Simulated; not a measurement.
Input

```yaml
crystal:
  lattice:
    - [3.4443296102, 0.0, 0.0]
    - [-1.7221648051, 2.9828769414, 0.0]
    - [0.0, 0.0, 11.5263232106]
  atoms:
    - { symbol: Pr, position: [0.0, 0.0, 1.0], spin: 2.276 }
    - { symbol: Pr, position: [0.0, 0.0, 0.5], spin: 2.276 }
    - { symbol: Pr, position: [0.3333333333, 0.6666666667, 0.75], spin: -2.297 }
    - { symbol: Pr, position: [0.6666666667, 0.3333333333, 0.25], spin: -2.297 }
hamiltonian:
  xc: pbe
  pseudopotentials:
    kind: paw
    paw:
      Pr: "pseudopotentials/Pr.paw"
basis:
  ecutwfc: 420
  fft_grid_basis: typed
kpoints:
  mp_grid: { grid: [14, 14, 4], shift: [0, 0, 0] }
magnetization:
  spin_polarized: true
scf:
  occupations: { method: fermi_dirac, width: 0.05 }
output:
  stress: true
```

Output

```
band count auto-derived: 59 (N_el = 52.0; filled up to band 26; 37 by the electrons, moments and atoms)
Engine: dft, x86_64-unknown-linux-gnu
Pseudopotentials: kind: paw
Pseudopotential: Pr, paw, valence charge 13, recommended cutoff 420 eV (normal) 
Functional definition: PBE
  parameter kappa = 0.804
  parameter beta = 0.06672455060314922
  exchange = pbe_x(kappa = kappa, mu = beta*pi^2/3)
  correlation = pbe_c(beta = beta)
Crystal: 4 atoms, lattice volume = 118.422 Å³
Basis set: ecut = 420 eV, 2307 PW (Γ)
Bands: 59, of which v1, the nominal top of the filled ones, is band 26 counted from 1 (25 counted from 0)
Symmetry: 24 space group operations
Space group: P63/mmc (ITA 194), of the structure as read, at distance tolerance 4.9e-5 Å
Magnetic group: BNS 194.263 (UNI 1493), of the structure as read, at distance tolerance 4.9e-5 Å
k-points: 72 of 784
Non-local potential: Pr, projectors of the file, l = 0: 3, l = 1: 2, l = 2: 2, l = 3: 3
PAW form: soft (Blöchl's): semilocal exchange-correlation on the pseudo side does not see the compensation charge
PAW one-centre angular grid: Pr, 590 points (default); XC on 64 Gauss nodes
Initial density: superposition of atomic densities (chi_scale 0.1, normalization cell)
Starting moments: Σ|m| = 9.146 μB on 4 of 4 sites
Initial wavefunctions: pseudopotential atomic-orbital guess
Functional: x = pbe(κ = 0.804, μ = 0.2195149727645171), c = pbe(β = 0.06672455060314922)
iter 1 solved again at ethr=2.40e-3 eV; its pass at ethr=3.10e-3 eV (dr2=1.25e0 eV) is discarded
SCF iter   1: F=—  HF=-27736.392479 eV  |F-HF|=—  |Δ(HF+E_count)|=         —  Δρ=3.41e-2 (↑3.41e-2 ↓3.39e-2)  dr2=1.26e0  dr2_m=9.80e-1  M=-0.099 μB ∫|m|=8.021 μB  β_m=0.30  ethr=2.40e-3  ⟨swp⟩=1.6  Hψ=37193  notcnv=0
Mixer restart at iter 1: flushing history
spin=Collinear: Kerker preconditioning applied to the charge; magnetization (m = ρ↑ − ρ↓) channel mixes plain (no charge-response kernel on spin).
SCF iter   2: F=—  HF=-27736.677043 eV  |F-HF|=—  |Δ(HF+E_count)|=   2.85e-1  Δρ=2.35e-2 (↑2.35e-2 ↓2.34e-2)  dr2=4.05e-1  dr2_m=5.13e-1  M=-0.106 μB ∫|m|=8.273 μB  β_m=0.51  ethr=2.40e-3  ⟨swp⟩=2.8  Hψ=16326  notcnv=0
SCF iter   3: F=—  HF=-27737.119078 eV  |F-HF|=—  |Δ(HF+E_count)|=         —  Δρ=9.13e-3 (↑9.13e-3 ↓8.97e-3)  dr2=1.30e-2  dr2_m=8.03e-2  M=-0.112 μB ∫|m|=8.725 μB  β_m=0.51  ethr=7.79e-4  ⟨swp⟩=2.1  Hψ=17550  notcnv=0  defer=752
...
Free energy (F): -27737.673640 eV
Harris-Foulkes:  -27737.673640 eV  (|F-HF|=1.20e-10)
Internal energy: -27737.483979 eV  (E = F + TS)
E sigma→0 (E₀):  -27737.578810 eV
Entropy (-TS):   -0.189661 eV (-47.415 meV/atom)
Fermi energy:    14.243174 eV
--- Per-component energies (eV) ---
  E_band       = 24.034385
  E_kinetic    = 1378.044369
  E_local      = -2095.913275  (includes V_loc(G=0)·N_el)
  E_nonlocal   = 259.795214
  E_hartree    = 737.689410
  E_xc         = -894.521889
  E_vxc        = -982.226310  (∫ρ·V_xc dr)
  E_paw        = -22578.893872  (= ΣΔE_a)
  E_vpaw       = -11.044389  (= ΣTr[D̂ρ^β])
  E_aug_tail   = -0.000000  (compensation charges beyond the density's cutoff)
  E_ewald      = -4543.683936
  E_smearing   = -0.189661  (= −TS)
  E_closure    = 0.000000  (closes the sum)
  Σ components = -27737.673640   (vs F -27737.673640, Δ=0.00e0)
--- Stress (GPa, compression-positive) ---
        2.065488       0.097297       0.000000
        0.097297       1.953139       0.000000
        0.000000       0.000000       1.728964
  P = ⅓ Tr σ = 1.9159 GPa (19.159 kbar)
--- Band table (eV; the first three rows and the last of 342) ---
  k-point 0 ↑: bands = ["-21.7122", "-21.6950", "-20.7425", "-20.7197", "-4.3850", "-3.8074", "-3.0666", "-2.9081", "-2.8944", "-2.8909", "-2.8772", "-2.3443", "-2.0970", "-2.0919", "-2.0799", "-2.0750", "10.8604", "12.1200", "12.4131", "12.5946", "13.7245", "13.7597", "13.8520", "13.9399", "14.1192", "14.1267", "14.5812", "14.5888", "14.8233", "14.8273", "14.8587", "14.8968", "14.9522", "15.0633", "15.0648", "15.3037", "15.4087", "15.4753", "15.5296", "15.5663", "15.6393", "15.8141", "15.8202", "15.8333", "15.8539", "15.8970", "15.9231", "15.9658", "15.9671", "16.0127", "16.0439", "16.0555", "16.1140", "16.1189", "16.4401", "16.7737", "16.8145", "16.8212", "16.9215"]
  k-point 1 ↑: bands = ["-21.7098", "-21.6976", "-20.7391", "-20.7230", "-4.3273", "-3.9432", "-2.9117", "-2.9061", "-2.8965", "-2.8875", "-2.8793", "-2.4237", "-2.0945", "-2.0894", "-2.0824", "-2.0774", "11.0025", "11.8627", "12.4422", "12.5832", "13.7301", "13.7556", "13.8650", "13.9285", "14.1203", "14.1256", "14.5814", "14.5840", "14.8236", "14.8264", "14.8637", "14.8909", "15.0635", "15.0646", "15.0979", "15.2999", "15.4248", "15.4892", "15.5440", "15.5791", "15.6037", "15.7095", "15.7138", "15.7318", "15.9182", "15.9656", "15.9658", "15.9771", "16.0175", "16.0525", "16.0752", "16.1300", "16.1472", "16.2439", "16.5613", "16.6996", "16.7279", "16.7492", "16.8311"]
  k-point 2 ↑: bands = ["-21.7037", "-21.7037", "-20.7310", "-20.7310", "-4.1652", "-4.1652", "-2.9013", "-2.9013", "-2.8843", "-2.8843", "-2.6374", "-2.6374", "-2.0884", "-2.0884", "-2.0833", "-2.0833", "11.3854", "11.3854", "12.5151", "12.5151", "13.7443", "13.7443", "13.8981", "13.8981", "14.1229", "14.1229", "14.5818", "14.5818", "14.8248", "14.8248", "14.8772", "14.8772", "15.0640", "15.0640", "15.2630", "15.2630", "15.5174", "15.5174", "15.5290", "15.5290", "15.6121", "15.6121", "15.6465", "15.6465", "15.9572", "15.9572", "15.9658", "15.9658", "16.0663", "16.0663", "16.2103", "16.2103", "16.2920", "16.2920", "16.6102", "16.6102", "16.6974", "16.6974", "17.0291"]
  k-point 170 ↓: bands = ["-21.5037", "-21.5037", "-20.4908", "-20.4908", "-4.5750", "-4.5750", "-3.9952", "-3.9952", "-3.3027", "-3.3027", "-3.2790", "-3.2790", "-2.6195", "-2.6195", "-2.4445", "-2.4445", "12.3028", "12.3028", "12.6265", "12.6265", "13.0738", "13.0738", "13.8321", "13.8321", "14.2078", "14.2078", "14.2483", "14.2483", "14.4608", "14.4608", "14.6735", "14.6735", "14.7732", "14.7732", "14.9073", "14.9073", "15.1338", "15.1338", "15.5144", "15.5144", "15.5303", "15.5303", "15.6332", "15.6332", "15.6438", "15.6438", "16.0983", "16.0983", "16.3164", "16.3164", "16.3179", "16.3179", "16.7452", "16.7452", "17.3998", "17.3998", "18.1982", "18.1982", "20.2141"]
Error: SIGTERM received: cancelled ahead of the end of the searches for a lower state and the checks behind the self-consistent cycle: the result that stood is reported, with what was made of it, and may lie above the state on which the run would have ended. A resume of goes on from the state saved last, or from a result that was left at `state.next`, and makes the searches and checks that nothing else bars: give the resume the same folder of runs
Name the folder of runs with --runs-dir
```

The calculation hadn't finished when its time ran out.

Open f shells have many self-consistent states, so the state found may not be the lowest.

The PBE equation of state behind this (4 atoms in its input) was stopped at its time limit after 15 min of wall time on 4 threads (processor not recorded). The program was a development build.
